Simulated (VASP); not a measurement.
# BP: convergence, band structure

BP, F-43m (no. 216), 2 atoms in the cell. RevPBE; PAW potentials P, B (PBE set). VASP 6.6.1.

Wanted: band energies at the path's corners within 0.02 eV; smallest gap over path and mesh within 0.01 eV.

What the run is for: bands; Route: KPOINTS_OPT.

Caution: the series after EDIFF ran at its loose choice, so their scatter is partly unfinished convergence.

Band energies at the path's corners: the two highest filled and two next bands alone, counted from the valence top.

POSCAR:
```
BP
1.0
    0.0000000000      2.2690000000      2.2690000000
    2.2690000000      0.0000000000      2.2690000000
    2.2690000000      2.2690000000      0.0000000000
P B
1 1
Direct
    0.7500000000      0.7500000000      0.7500000000
    0.0000000000      0.0000000000      0.0000000000
```

The series start from Plane-wave cutoff (eV): 370; k-point mesh: 7 × 7 × 7; Electronic threshold (eV): 1e-6; Precision mode (PREC): Accurate; Bands in all (NBANDS): 16; Aspherical gradient terms in the spheres (LASPH): yes. Each series keeps the choices made before it, and each single choice may use up half of a tolerance.

## Plane-wave cutoff (eV)

| Plane-wave cutoff (eV) | Band energies at the path's corners, largest deviation (eV) | Smallest gap over path and mesh (eV) |
|---|---|---|
| 260 | 0.022 | 1.228 |
| 320 | 0.004 | 1.238 |
| 370 | 0.001 | 1.239 |
| 420 | 0.000 | 1.239 |
| 510 (reference) | 0.000 | 1.239 |

Chosen: 320, the loosest value from which every tighter one stays within half of the tolerance.

## k-point mesh

| k-point mesh | Band energies at the path's corners, largest deviation (eV) | Smallest gap over path and mesh (eV) |
|---|---|---|
| 3 × 3 × 3 | 0.055 | 1.195 |
| 4 × 4 × 4 | 0.021 | 1.223 |
| 5 × 5 × 5 | 0.008 | 1.233 |
| 7 × 7 × 7 | 0.001 | 1.238 |
| 8 × 8 × 8 | 0.001 | 1.239 |
| 10 × 10 × 10 (reference) | 0.000 | 1.239 |

Chosen: 7 × 7 × 7.

## Electronic threshold (eV)

| Electronic threshold (eV) | Band energies at the path's corners, largest deviation (eV) | Smallest gap over path and mesh (eV) |
|---|---|---|
| 0.001 | 0.004 | 1.233 |
| 0.0001 | 0.000 | 1.240 |
| 1e-5 | 0.000 | 1.240 |
| 1e-6 | 0.000 | 1.241 |
| 1e-7 (reference) | 0.000 | 1.241 |

Chosen: 0.0001.

## Precision mode (PREC)

| Precision mode (PREC) | Band energies at the path's corners, largest deviation (eV) | Smallest gap over path and mesh (eV) | Time (s) |
|---|---|---|---|
| SingleN | 0.001 | 1.240 | 4.1 |
| Normal | 0.000 | 1.240 | 4.2 |
| Accurate (reference) | 0.000 | 1.240 | 9.5 |

Chosen: SingleN.

## Bands in all (NBANDS)

| Bands in all (NBANDS) | Band energies at the path's corners, largest deviation (eV) | Smallest gap over path and mesh (eV) | Time (s) |
|---|---|---|---|
| 6 | 0.002 | 1.241 | 2.5 |
| 7 | 0.001 | 1.241 | 2.4 |
| 8 | 0.001 | 1.241 | 2.5 |
| 10 | 0.001 | 1.241 | 3.0 |
| 16 | 0.001 | 1.240 | 4.1 |
| 26 (reference) | 0.000 | 1.241 | 5.0 |

Chosen: 6.

## Aspherical gradient terms in the spheres (LASPH)

| Aspherical gradient terms in the spheres (LASPH) | Band energies at the path's corners, largest deviation (eV) | Smallest gap over path and mesh (eV) | Time (s) |
|---|---|---|---|
| no | 0.000 | 1.241 | 1.7 |
| yes (reference) | 0.000 | 1.241 | 2.5 |

Chosen: no.

## All choices together

| Input | Band energies at the path's corners, largest deviation (eV) | Smallest gap over path and mesh (eV) | Time (s) |
|---|---|---|---|
| the program's defaults (naive) | 0.009 | 1.233 | 4.5 |
| chosen settings | 0.004 | 1.241 | 1.7 |
| reference settings throughout | 0.000 | 1.240 | 82 |

The tolerance is met.

## The input

INCAR:
```
SYSTEM = BP
GGA      = RE             ! functional
ISMEAR   = 0              ! smearing method
SIGMA    = 0.03           ! smearing width, eV
LWAVE    = .False.        ! write WAVECAR
LCHARG   = .False.        ! write CHGCAR
NBANDS   = 6              ! bands
PREC     = SingleN        ! precision mode
LASPH    = .False.        ! aspherical terms in the spheres
LREAL    = .False.        ! projectors in reciprocal space
ALGO     = Normal         ! electronic algorithm
EDIFF    = 1E-4           ! SCF threshold, eV
NELM     = 120            ! most SCF steps
GGA_COMPAT= .False.      
ENCUT    = 320            ! plane-wave cutoff, eV
EFERMI   = MIDGAP        
```

KPOINTS:
```
Automatic mesh
0
Gamma
  7 7 7
  0 0 0
```

KPOINTS_OPT:
```
path GXWKGLUWLK,UX
5
line-mode
reciprocal
 0.0000000000  0.0000000000  0.0000000000  G
 0.5000000000  0.0000000000  0.5000000000  X

 0.5000000000  0.0000000000  0.5000000000  X
 0.5000000000  0.2500000000  0.7500000000  W

 0.5000000000  0.2500000000  0.7500000000  W
 0.3750000000  0.3750000000  0.7500000000  K

 0.3750000000  0.3750000000  0.7500000000  K
 0.0000000000  0.0000000000  0.0000000000  G

 0.0000000000  0.0000000000  0.0000000000  G
 0.5000000000  0.5000000000  0.5000000000  L

 0.5000000000  0.5000000000  0.5000000000  L
 0.6250000000  0.2500000000  0.6250000000  U

 0.6250000000  0.2500000000  0.6250000000  U
 0.5000000000  0.2500000000  0.7500000000  W

 0.5000000000  0.2500000000  0.7500000000  W
 0.5000000000  0.5000000000  0.5000000000  L

 0.5000000000  0.5000000000  0.5000000000  L
 0.3750000000  0.3750000000  0.7500000000  K

 0.6250000000  0.2500000000  0.6250000000  U
 0.5000000000  0.0000000000  0.5000000000  X
```

Commands:
```
cat potpaw_PBE.64/P/POTCAR potpaw_PBE.64/B/POTCAR > POTCAR
mpirun -np 1 vasp_std > vasp.out
```

The naive input happens to agree within the tolerance here, in 4.5 s.

Limits: revPBE gaps are mostly well below measured ones; 5 points a segment give these numbers, but are too few to draw the bands.

The chosen input took VASP 6.6.1 1.7 s on 1 core (Intel Xeon Platinum 8259CL @ 2.50GHz (Skylake/Cascade Lake)), a shared host.

## An input that fails: smearing far too wide

It runs to its end, but against the unchanged starting input it is off by 0.027 eV in the band energies at the path's corners, 0.021 eV in the smallest gap over path and mesh.

Changes against the starting input:
```
- SIGMA = 0.03
- NELM = 120
+ SIGMA = 2.0
+ NELM = 67
```
